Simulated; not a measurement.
System: AuIO (dumbbells prototype, strained and with displaced atoms), 3 atoms in the cell.

The calculation used PBE with spin–orbit coupling, all-electron LAPW, point nucleus (development build).

k-mesh 2×2×2 shifted by (0.5, 0.5, 0.5) steps; Fermi–Dirac smearing of 0.15 eV.

```xyz
3
Lattice="-3.4091 0.0175 3.5802 -0.1462 3.3209 3.4515 -3.4754 3.5159 -0.0488" Properties=species:S:1:pos:R:3 pbc="T T T"
I    -4.7123    3.9801    4.1903
Au   -7.6938    6.8073    7.2863
O    -8.9190    7.9694    8.2272
```

Question: Would the cell expand or shrink if it were free to relax?

Answer: The pressure is -2.24 GPa, so at these settings the cell is stretched and would shrink.

Question: Which atom feels the largest force? Give all forces.

Answer: O3, 0.704 eV/Å.

```tsv
atom	Fx (eV/Å)	Fy (eV/Å)	Fz (eV/Å)
I1	0.208	-0.145	-0.187
Au2	0.348	-0.286	0.217
O3	-0.556	0.431	-0.029
```

The k-mesh is coarse, so these values belong to this mesh and can lie far from the converged ones. The elements were drawn onto a prototype; most such cells aren't known phases.
